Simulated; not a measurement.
Input and command of a plane-wave DFT calculation:

```yaml
crystal:
  lattice:
    - [-5.4620463847, 5.4626641754, 0.0744807869]
    - [0.0753976985, 5.463581087, -5.4621171386]
    - [-5.462569794, -0.0750041962, -5.4617236363]
  atoms:
    - { symbol: Si, position: [0.6266284141, 0.6276897718, 0.1285285657] }
    - { symbol: Si, position: [0.1246813311, 0.1257292369, 0.6266127973] }
    - { symbol: Si, position: [0.9972506112, 0.4975075731, 0.9984125891] }
    - { symbol: Si, position: [0.4990186622, 0.9995290231, 0.5002328917] }
    - { symbol: Si, position: [0.9976412402, 0.4983195053, 0.5043042876] }
    - { symbol: Si, position: [0.4992219595, 1.27442e-05, 0.9998100829] }
    - { symbol: Si, position: [0.9991273994, 0.9996152303, 0.5003180759] }
    - { symbol: Ge, position: [0.504210157, 0.4983411497, 0.9989481982] }
    - { symbol: Si, position: [0.6267092006, 0.6269403581, 0.6218919856] }
    - { symbol: Si, position: [0.1250718894, 0.1252156497, 0.1264713521] }
    - { symbol: Si, position: [0.6254826804, 0.1253229867, 0.6259522351] }
    - { symbol: Ge, position: [0.1208297226, 0.6264212234, 0.1272825766] }
    - { symbol: Si, position: [0.1249074372, 0.6257512926, 0.6260755311] }
    - { symbol: Si, position: [0.6266461772, 0.12127634, 0.1276230857] }
    - { symbol: Si, position: [0.4990387998, 0.4991574162, 0.5008436805] }
    - { symbol: Si, position: [0.9976085215, 0.0034413662, 0.9992115984] }
  symmetry: { detect: false }
basis:
  ecutwfc: 420
kpoints:
  mp_grid: { grid: [3, 3, 3] }
hamiltonian:
  xc: pbe
scf:
  occupations: { method: gaussian, width: 0.1 }
  lower_state_search: "off"
output:
  forces: true
  stress: true
  eigenvalues: true
relax:
  adjacent_minimum: "off"
  f_tol: 0.04
  max_steps: 25
  cell: { stress_tol: 0.3 }
```

```bash
dft run input.yaml --threads 4 --pin off --max-ram 9216MiB --backend cpu --events-out ev --progress --plain --runs-dir out
```

Processor: Arm Neoverse V1, 4 threads, on a host shared with other jobs.

Question: How long does it run, and how much memory does it take?

Answer: About 44 s on 4 threads of Arm Neoverse V1 (shared host), peak memory 0.87 GiB. It solves 58 bands at 14 k points (the mesh reduced by the symmetry that the task leaves, which can be less than the crystal's) with about 6423 plane waves (on the last cell), in 21 SCF iterations over 4 ionic steps.
